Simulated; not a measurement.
## Surface calculation: diamond Si (111), 8 layers

The slab is cut from the diamond crystal, the stable phase, as relaxed on PAW files (20.47 Å³/atom), with 16 Å of vacuum and a dipole correction:

```yaml
crystal:
  lattice:
    - [3.86854, 0.00000, 0.00000]
    - [-1.93427, 3.35025, 0.00000]
    - [0.00000, 0.00000, 26.26560]
  atoms:
    - { symbol: Si, position: [0.83333, 0.16667, 0.30458] }
    - { symbol: Si, position: [0.16667, 0.83333, 0.33465] }
    - { symbol: Si, position: [0.16667, 0.83333, 0.42484] }
    - { symbol: Si, position: [0.50000, 0.50000, 0.45490] }
    - { symbol: Si, position: [0.50000, 0.50000, 0.54510] }
    - { symbol: Si, position: [0.83333, 0.16667, 0.57516] }
    - { symbol: Si, position: [0.83333, 0.16667, 0.66535] }
    - { symbol: Si, position: [0.16667, 0.83333, 0.69542] }
```

Computed with an electronic-structure code; functional PBE, scalar-relativistic. Settings: a Γ-centred 9×9×1 k mesh, Fermi–Dirac smearing of 0.02 eV, no spin polarisation. Methods: LAPW: all electrons, basis error target 1 meV/atom; PAW: frozen-core files, cutoff 420 eV.

The bulk energy comes from a cell in the slab's orientation on a 9×9×4 mesh. The surface energy is (E(slab) − N·E(bulk))/2A at zero smearing, the mean of both faces; thin slabs carry quantum-size effects.

Real surfaces of this kind reconstruct, which a 1×1 cell forbids.

Question: As cut, the LAPW slab lies 2.623 eV above 8 atoms of bulk. What surface energy is that?

Answer: Over two faces of 12.96 Å² it is 101.2 meV/Å², and times 16.02 J/m² per eV/Å² that gives γ = 1.621 J/m².

Question: What do relaxation and the other method give, and what work function comes out?

Answer: 

```json
{"method": "LAPW", "γ as cut (J/m²)": "1.621", "γ relaxed (J/m²)": "1.571", "Φ as cut (eV)": "4.84", "Φ relaxed (eV)": "4.70"}
{"method": "PAW", "γ as cut (J/m²)": "1.621", "γ relaxed (J/m²)": "1.571", "Φ as cut (eV)": "4.84", "Φ relaxed (eV)": "4.70"}
```

Question: How do the spacings between the planes relax (positions relaxed on PAW files)?

Answer: From the bottom face up: d12 -16.8 % of 0.790 Å, d23 +1.4 % of 2.369 Å, d34 -2.0 % of 0.790 Å, d45 +0.4 % of 2.369 Å, d56 -2.0 % of 0.790 Å, d67 +1.4 % of 2.369 Å, d78 -16.8 % of 0.790 Å.

Question: What changes if the images along the normal are cut off in place of the dipole correction?

Answer: LAPW then gives: no gap, work function 4.70 eV; PAW: no gap, work function 4.70 eV.

Question: A 2p core hole is made on one atom of each kind in every 1×1 cell (PAW hole dataset, neutral cell, valence without spin). What does it cost by layer?

Answer: layer 1 98.53 eV, layer 2 99.34 eV, layer 3 99.38 eV, layer 4 99.37 eV. Shifts between layers mean more than the absolute values, and a whole layer of holes screens otherwise than one hole.

Cost: 9 timed runs behind this (inputs of 6 to 8 atoms) needed 1.8 to 46 s of wall time each (median 15 s), on 3 threads of Arm Neoverse V1. Launch command: `dft run input.yaml --threads 3 --pin off --max-ram 8192MiB --backend cpu --events-out ev --progress --plain --runs-dir out`. The hosts were shared with other jobs. The program was a development build.
